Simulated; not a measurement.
## Sc/BP/Sc: current against voltage

Aim: the current through Sc/BP/Sc at finite bias, with the potential solved under that bias. Both electrodes are Sc hcp(0001); the barrier is BP zinc blende(111) (whole bilayers). In the first transport cell, after relaxation, the nearest pair of electrode and barrier is Sc–P at 2.69 Å, along the normal, at the lower face and Sc–B at 2.43 Å, along the normal, at the upper one. All share a net of side 3.269 Å, which strains the lower electrode by -1.5 % and the barrier by +1.6 %, against typed lattice constants near PBE's. The first steps treat the bulk electrodes alone.

Method: PBE DFT, plane waves, PAW files, in the first sound run; inputs show where later runs differ.

Report form: the programs' logs are mostly left out.

## Step 1: Starting point

It takes space group P6_3/mmc (No. 194, hexagonal). The conventional cell has a = 3.269 Å, b = 3.269 Å, c = 5.215 Å, α = 90.00°, β = 90.00°, γ = 120.00°. Nearest to Sc lie 12 Sc at 3.22 to 3.27 Å.

## Step 2: The strained electrode

The electrode is held to the junction's net and relaxed along the normal; its spacing is used for the ideal lead layers.

Contents of input.yaml:

```yaml
crystal:
  lattice:
    - [3.269, 0.0, 0.0]
    - [-1.6345, 2.831037045, 0.0]
    - [0.0, 0.0, 5.2154855422]
  atoms:
    - { symbol: Sc, position: [0.0, 0.0, 0.0] }
    - { symbol: Sc, position: [0.3333333333, 0.6666666667, 0.5] }
kpoints:
  mp_grid: { grid: [12, 12, 6] }
scf:
  occupations: { method: fermi_dirac, width: 0.1 }
  max_iter: 150
hamiltonian:
  xc: pbe
relax:
  f_tol: 0.01
  max_steps: 40
  cell: { fix: [a, b, angles] }
```

Launch:

```sh
dft run input.yaml --threads 4 --pin off --max-ram 16384MiB --backend cpu --events-out ev --progress --plain --runs-dir out
```

The job ended after 2.5 s (4 threads of Arm Neoverse V2, shared host; peak memory 0.37 GiB).

The steps of the relaxation:

```
step  energy less that of the first step (eV)  largest force component (eV/Å)  pressure (GPa)  volume (Å³)
   1                                   0.0000                          0.0000            1.40        48.27
   2                                  -0.0001                          0.0000            1.23        48.41
  3*                                  -0.0001                          0.0000            1.23        48.41
```

Relaxation steps marked * repeat the geometry before them on a plane-wave basis chosen anew for their cell, so energy and pressure can jump there.

The run keeps the 24 symmetry operations that it works with, so distortions that break them were not tested.

```
conventional cell, symmetrised  before  after  change
                         a (Å)   3.269  3.269  +0.0 %
                         b (Å)   3.269  3.269  +0.0 %
                         c (Å)   5.215  5.231  +0.3 %
              volume (Å³/atom)   24.13  24.21  +0.3 %
```

The relaxed structure:

```xyz
2
Lattice="3.2690 0.0000 0.0000 -1.6345 2.8310 0.0000 0.0000 0.0000 5.2310" Properties=species:S:1:pos:R:3 pbc="T T T"
Sc    0.0000    0.0000    0.0000
Sc    0.0000    1.8874    2.6155
```

This step gave:

```
free energy  : -4271.6753 eV
Fermi energy : 9.471 eV
pressure     : 1.233 GPa
```

The cell grew by 0.3 % in volume.

## Step 3: Relaxation

System of this step: Sc/BP/Sc. The cell holds 14 atoms: 8 Sc, 3 P and 3 B. Cell: a = 3.269 Å, b = 3.269 Å, c = 42.901 Å, α = 90.0°, β = 90.0°, γ = 120.0°. Vacuum lies along c.

The starting distances are typed guesses, too rough for a quantity that is exponential in distance. A short slab in vacuum serves: only the barrier and the layers next to it are taken over, and later cells can add or drop layers in the barrier's middle. The dipole correction removes the field that unlike faces would set up across the vacuum.

Contents of input.yaml:

```yaml
crystal:
  lattice:
    - [3.269, 0.0, 0.0]
    - [-1.6345, 2.831037045, 0.0]
    - [0.0, 0.0, 42.9006408401]
  atoms:
    - { symbol: Sc, position: [0.0, 0.0, 0.1864774009] }
    - { symbol: Sc, position: [0.33333333, 0.66666667, 0.2472630376] }
    - { symbol: Sc, position: [0.0, 0.0, 0.3080486744] }
    - { symbol: Sc, position: [0.33333333, 0.66666667, 0.3688343112] }
    - { symbol: P, position: [0.33333333, 0.66666667, 0.434567595] }
    - { symbol: B, position: [0.66666667, 0.33333333, 0.4497038211] }
    - { symbol: P, position: [0.66666667, 0.33333333, 0.4951124996] }
    - { symbol: B, position: [0.0, 0.0, 0.5102487257] }
    - { symbol: P, position: [0.0, 0.0, 0.5556574041] }
    - { symbol: B, position: [0.33333333, 0.66666667, 0.5707936303] }
    - { symbol: Sc, position: [0.33333333, 0.66666667, 0.6311656888] }
    - { symbol: Sc, position: [0.0, 0.0, 0.6919513256] }
    - { symbol: Sc, position: [0.33333333, 0.66666667, 0.7527369624] }
    - { symbol: Sc, position: [0.0, 0.0, 0.8135225991] }
kpoints:
  mp_grid: { grid: [8, 8, 1] }
scf:
  occupations: { method: fermi_dirac, width: 0.1 }
  max_iter: 150
hamiltonian:
  xc: pbe
efield:
  axis: 3
  dipole_correction: true
relax:
  f_tol: 0.04
  max_steps: 60
output:
  forces: true
```

It took 23 s on 4 threads; peak memory 0.95 GiB.

Step by step:

```
step  energy less that of the first step (eV)  largest force component (eV/Å)
   1                                   0.0000                          1.8440
   2                                  -0.1846                          0.8731
   3                                  -0.2397                          0.2619
   4                                  -0.2435                          0.0648
   5                                  -0.2442                          0.0079
```

Forces are held to the 6 operations that the run works with; a distortion that breaks them can't arise in this run.

The atoms that moved most (Å):

```
atom     dx     dy      dz  length
Sc14  0.000  0.000  -0.323   0.323
Sc12  0.000  0.000  -0.280   0.280
 Sc1  0.000  0.000   0.253   0.253
Sc13  0.000  0.000  -0.250   0.250
 Sc3  0.000  0.000   0.214   0.214
Sc11  0.000  0.000  -0.193   0.193
 Sc2  0.000  0.000   0.182   0.182
 Sc4  0.000  0.000   0.158   0.158
```

Numbers from this step:

```
free energy  : -19821.1295 eV
Fermi energy : 5.154 eV
```

The largest force component on a free atom ends at 0.0079 eV/Å. At one or more of this run's solves the program warned of density in the dipole ramp over its bound, where dipole, forces and levels can be off.

## Step 4: Current against voltage

This step: PBE DFT, plane waves, PAW files; current against voltage, self-consistent between two reservoirs.

System of this step: Sc/BP/Sc. The cell holds 30 atoms: 22 Sc, 4 P and 4 B. Its edges and angles: a = 3.269 Å, b = 3.269 Å, c = 79.710 Å, α = 90.0°, β = 90.0°, γ = 120.0°. Regions: left electrode, 11 atoms (11 Sc); barrier, 8 atoms (4 P and 4 B); right electrode, 11 atoms (11 Sc). Vacuum lies along c.

Under bias the potential drop changes the barrier, so density and potential are solved anew at each voltage between two reservoirs. The leads must hold the reservoirs as well as the screening charge.

Contents of input.yaml:

```yaml
crystal:
  lattice:
    - [3.269, 0.0, 0.0]
    - [-1.6345, 2.831037045, 0.0]
    - [0.0, 0.0, 79.7099811206]
  atoms:
    - { symbol: Sc, position: [0.33333333, 0.66666667, 0.0878183623] }
    - { symbol: Sc, position: [0.0, 0.0, 0.1206309038] }
    - { symbol: Sc, position: [0.33333333, 0.66666667, 0.1534434453] }
    - { symbol: Sc, position: [0.0, 0.0, 0.1862559869] }
    - { symbol: Sc, position: [0.33333333, 0.66666667, 0.2190685284] }
    - { symbol: Sc, position: [0.0, 0.0, 0.2518810699] }
    - { symbol: Sc, position: [0.33333333, 0.66666667, 0.2846936114] }
    - { symbol: Sc, position: [0.0, 0.0, 0.317506153] }
[... 18 atom lines left out ...]
    - { symbol: Sc, position: [0.33333333, 0.66666667, 0.8137440131] }
    - { symbol: Sc, position: [0.66666667, 0.33333333, 0.8465565547] }
    - { symbol: Sc, position: [0.33333333, 0.66666667, 0.8793690962] }
    - { symbol: Sc, position: [0.66666667, 0.33333333, 0.9121816377] }
kpoints:
  mp_grid: { grid: [12, 12, 1] }
scf:
  occupations: { method: fermi_dirac, width: 0.1 }
  max_iter: 150
hamiltonian:
  xc: pbe
output:
  current_voltage:
    bias: [0.4, 0.5, 1.0, 2.5]
    kmesh: [18, 18]
    leads: [[4, 6], [24, 26]]
    electrode_ends: [10, 19]
  write_potential: true
  write_density: true
  volumetric_format: npy
  elf: true
```

Run time: 58 min. Hardware: 4 threads; peak memory 10 GiB.

This step gave:

| Quantity | Value |
| --- | --- |
| free energy | -50635.2323 eV |
| Fermi energy | 7.526 eV |
| conductance at zero bias | 2.47e13 S/m² |

Checks by voltage:

```
bias (V)  current density (ampere/m²)  current on every other mesh point (ampere)  drop across the junction (V)  electrons moved  electrons in bound states  misfit, lower lead (eV)  misfit, upper lead (eV)  iterations
       0                            0                                           0                             0                0                          0                  0.01689                  0.02476           7
     0.4                      1.86e12                                     1.77e-7                        0.3974         0.006023                   0.001708                  0.01631                   0.0247          11
     0.5                      1.46e12                                     1.21e-7                        0.4974         0.008027                   0.002354                  0.01602                  0.02482           6
       1                      9.64e12                                     7.49e-7                        0.9895          0.01804                    0.01263                  0.01545                  0.02431           9
     2.5                      7.15e13                                     6.36e-6                         2.448          0.04812                     0.1498                   0.0153                  0.03478          19
```

Cell area 9.255 Å^2. Table of current through one cell by bias:

```
bias (V)  current through one cell (μA)
    0.00                              0
    0.40                          0.172
    0.50                          0.135
    1.00                          0.892
    2.50                           6.62
```

Bias 0 V. Table of transmission and channels, zone mean by energy, zero at the mean Fermi level:

```
energy (eV)  transmission  channels, left  channels, right
     -0.259        0.0144            1.10             1.10
     -0.233        0.0118            1.10             1.10
     -0.207        0.0153            1.18             1.18
     -0.181        0.0174            1.18             1.18
     -0.155        0.0172            1.27             1.27
     -0.129        0.0173            1.31             1.31
     -0.103        0.0192            1.30             1.30
     -0.078        0.0298            1.33             1.33
     -0.052        0.0366            1.39             1.39
     -0.026        0.0263            1.37             1.37
      0.000        0.0281            1.44             1.44
      0.026        0.0328            1.48             1.48
      0.052        0.0326            1.48             1.48
      0.078        0.0255            1.39             1.39
      0.103        0.0217            1.35             1.35
      0.129        0.0281            1.24             1.24
      0.155        0.0312            1.17             1.17
      0.181        0.0332           0.796            0.796
      0.207        0.0236           0.630            0.648
      0.233        0.0329           0.630            0.630
      0.259        0.0326           0.685            0.685
```

Bias 2.5 V. Transmission and channels, zone mean against energy, zero at the mean Fermi level:

```
energy (eV)  transmission  channels, left  channels, right
     -1.499        0.0389           0.466             1.02
     -1.396        0.0659           0.503             1.18
     -1.293        0.0771           0.503             1.35
     -1.189         0.107           0.503             1.52
     -1.112         0.124           0.577             1.39
     -1.008         0.132           0.614            0.667
     -0.982         0.140           0.614            0.611
     -0.905         0.106           0.614            0.531
     -0.801        0.0690           0.651            0.537
     -0.724        0.0831           0.651            0.608
     -0.698        0.0738           0.651            0.571
     -0.595        0.0546           0.670            0.515
     -0.491        0.0466           0.781            0.627
     -0.414        0.0370           0.852            0.664
     -0.388        0.0381           0.815            0.719
     -0.310       0.00698           0.806            0.682
     -0.207        0.0177           0.806             1.08
     -0.103        0.0207           0.824             1.30
      0.000        0.0320           0.843             1.34
      0.026        0.0308           0.787             1.48
      0.078        0.0435           0.824             1.40
      0.103        0.0178           0.824             1.36
      0.207        0.0116           0.778             1.07
      0.310       0.00306           0.741            0.812
      0.388       0.00124           0.722            0.608
      0.491       0.00191           0.537            0.731
      0.595       0.00240           0.633            0.904
      0.698        3.2e-4           0.509             1.07
      0.801        4.9e-4           0.645             1.20
      0.905        9.4e-4           0.873            0.997
      1.008       0.00181            1.16             1.02
      1.112       0.00252            1.30             1.02
      1.189        0.0176            1.37             1.02
      1.267       0.00358             1.5            0.920
      1.293       0.00622            1.48             1.02
      1.396        0.0121            1.06             1.06
      1.499       0.00666           0.722             1.11
```

Table of Hartree potential energy less that at 0 V, planar mean by z:

```
z (Å)  0.4 V (eV)  0.5 V (eV)  1 V (eV)  2.5 V (eV)
  0.0      0.0120      0.0158    0.0325      0.0682
  2.5       0.126       0.159     0.318       0.779
  5.0       0.218       0.274     0.546        1.34
  7.5       0.213       0.268     0.534        1.30
 10.0       0.213       0.267     0.533        1.30
 12.5       0.213       0.267     0.532        1.30
 15.0       0.213       0.267     0.532        1.29
 17.5       0.212       0.267     0.531        1.29
 20.0       0.212       0.266     0.529        1.28
 22.5       0.212       0.266     0.527        1.27
 25.0       0.212       0.266     0.526        1.27
 27.5       0.212       0.267     0.529        1.27
 30.0       0.210       0.263     0.519        1.25
 32.5       0.207       0.260     0.502        1.20
 35.0      0.0643      0.0725     0.115       0.335
 37.5     -0.0160     -0.0309   -0.0856      -0.103
 40.0     -0.0970      -0.131    -0.247      -0.269
 42.5      -0.152      -0.196    -0.349      -0.542
 45.0      -0.177      -0.222    -0.407      -0.983
 47.5      -0.185      -0.230    -0.451       -1.13
 50.0      -0.186      -0.232    -0.461       -1.17
 52.5      -0.187      -0.233    -0.465       -1.18
 55.0      -0.186      -0.232    -0.462       -1.18
 57.5      -0.187      -0.232    -0.465       -1.19
 60.0      -0.185      -0.231    -0.461       -1.18
 62.5      -0.187      -0.233    -0.466       -1.20
 65.0      -0.187      -0.233    -0.467       -1.20
 67.5      -0.187      -0.233    -0.467       -1.20
 70.0      -0.188      -0.233    -0.467       -1.20
 72.5      -0.187      -0.232    -0.466       -1.20
 75.0      -0.188      -0.234    -0.467       -1.19
 77.5     -0.0888      -0.110    -0.219      -0.561
```

ELF in the ca plane at fractional y = 0.667, with atoms of Sc and P and B within 0.2 Å of it. It is the smooth field of the valence electrons, not physical close to the nuclei.

Ten even steps from '0' (0.02) to '9' (0.92), each cell a mean:
```
35899843456752013565542002201332113441121114
35899853456752003555542012211443223541122114
23688632368874235787541001112211111232111123
01233200257765677678631012344115663124322342
00000000144215995015531136785147457225666652
00000000134105995004531147885147347225777762
00122100157656776567631113454126774124433442
13577521368874346888631001113211221132100123
```
Columns run along c (16.0 Å, from fractional 0.47 to 0.67 of the cell), rows up along a (3.3 Å). Atoms in or near the plane, at fractional coordinates: B at (0.52, 0.33), P at (0.55, 0.33), Sc at (0.62, 0.33).

Valence density in the ca plane at fractional y = 0.667, with atoms of Sc and P and B within 0.2 Å of it. It is the smooth field of the valence electrons, not physical close to the nuclei.

Ten steps, logarithmic in the rise over the least value, from '0' (0.0 e/Å³) to '9' (6.9 e/Å³), each cell a mean:
```
23455432234432112333221123321111111111233211
23455432234432112333221124321111111111233211
22344321234432223444321112221112332111222211
11222110134444344454321011221236775211111111
00010000124444454334320011222258997411111111
00000000124445554234320011222258997411111111
11122100134544444454320011221246885211111111
12333321234443223444321112221123442111222211
```
Columns run along c (16.0 Å, from fractional 0.47 to 0.67 of the cell), rows up along a (3.3 Å). Atoms in or near the plane, at fractional coordinates: B at (0.52, 0.33), P at (0.55, 0.33), Sc at (0.62, 0.33).

Electrostatic potential energy in the ca plane at fractional y = 0.667, with atoms of Sc and P and B within 0.2 Å of it. With pseudopotentials it is smooth inside the atoms' cores, unlike the true potential.

Ten even steps from '0' (-57 eV) to '9' (10 eV), each cell a mean:
```
99999999998788999999999999999999888999988899
99999999998788999999999999999999888999988899
99988899999889999888899998899999999999999899
99754579999999998645789975468999999999999767
98610158999999997200489840027999999999997313
98510158999999986200489840017999999999997203
99753478999999997534689973358999999999998657
99987889999889999877899998889999999999999899
```
Columns run along c (16.0 Å, from fractional 0.33 to 0.53 of the cell; values clipped at the 3rd and 97th percentile), rows up along a (3.3 Å). Atoms in or near the plane, at fractional coordinates: Sc at (0.35, 0.33), Sc at (0.42, 0.33), P at (0.45, 0.33), B at (0.52, 0.33).

All 5 points reached self-consistency. On every other mesh point the currents change by up to 16 %. The leads' potential repeats within 35 meV.

(Part 1 of 2 ends here.)

[Logs are printed without paths, hosts, clocks, repeated set-up lines and the standing remarks that a program may print on its own settings, such as how far it seeks lower states.]

[Hosts, paths, dates, database ids (printed as entryN), source tags and the programs' standing remarks are cut or masked in the printed files.]
